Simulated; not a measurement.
Theory: DFT PBE, scalar-relativistic, plane waves, PAW. All cells share a 420 eV cutoff and Γ-centred k meshes spaced about 0.3 Å⁻¹ or finer (0.25 for metals, 2π included). No spin polarisation.

These are static total energies at zero pressure.

Compare these two cells of Ga₄As₃P, each relaxed at this level.

A.

Space group I-42m (No. 121). a = 5.684 Å, b = 5.684 Å, c = 11.365 Å, α = 90.00°, β = 90.00°, γ = 90.00°
```
atom  site  symmetry       x       y       z
  Ga    8i       ..m  0.7434  0.7434  0.3773
   P    2a      -42m  0.0000  0.0000  0.0000
  As    4d      -4.. 0.5000  0.0000  0.2500
  As    2b      -42m  0.5000  0.5000  0.0000
```

B.

Space group P-4m2 (No. 115). a = 4.019 Å, b = 4.019 Å, c = 11.372 Å, α = 90.00°, β = 90.00°, γ = 90.00°
```tsv
atom	site	symmetry	x	y	z
Ga	2g	2mm.	0.5000	0.0000	0.6181
Ga	2g	2mm.	0.5000	0.0000	0.1274
P	1d	-4m2	0.0000	0.0000	0.5000
As	2f	2mm.	0.5000	0.5000	0.2546
As	1a	-4m2	0.0000	0.0000	0.0000
```

Question: Which placement of the atoms is lower in energy, and by how much?

Answer: They are level within the accuracy (2 meV/atom apart, with A the lower in these runs). The two share one framework of sites and differ in which element sits where. A has P and As ordered on zinc blende sites, space group I-42m (No. 121), 23.0 Å³/atom and a gap of 0.50 eV on its mesh; B has P and As ordered on zinc blende sites, space group P-4m2 (No. 115), 23.0 Å³/atom and a gap of 0.47 eV. Counting As or P atoms around Ga (for each partner element, those within 1.25 times its shortest distance or 1.15 times the sum of covalent radii, where it is the nearest in units of that sum or under 1.3), A and B both have Ga 4. In A, Ga is surrounded by 1 P at 2.40 Å and 3 As at 2.48–2.49 Å; P is surrounded by 4 Ga at 2.40 Å; As on a site of symmetry -4 is surrounded by 4 Ga at 2.48 Å; 1 more site not described. In B, around Ga on its first site lie 2 P at 2.42 Å and 2 As at 2.48 Å; around P lie 4 Ga at 2.42 Å; As on a site of symmetry 2mm has 4 Ga at 2.48 Å; 2 more sites not described. Both come from trial cells of a structure search.

Kohn–Sham gaps at this level usually fall short of measured ones. With atoms moved at random, A and B came back.

Time and hardware: of two of the runs behind this (PBE cell relaxation; inputs of 8 atoms), the shorter took 4.4 min of wall time and the longer 6.7 min, on one thread of Intel Xeon Platinum 8259CL (Skylake/Cascade Lake). Launch command: `dft run input.yaml --threads 1 --pin off --max-ram 2560MiB --backend cpu --events-out ev --progress --plain --runs-dir out`. The hosts were shared, and the program was a development build.
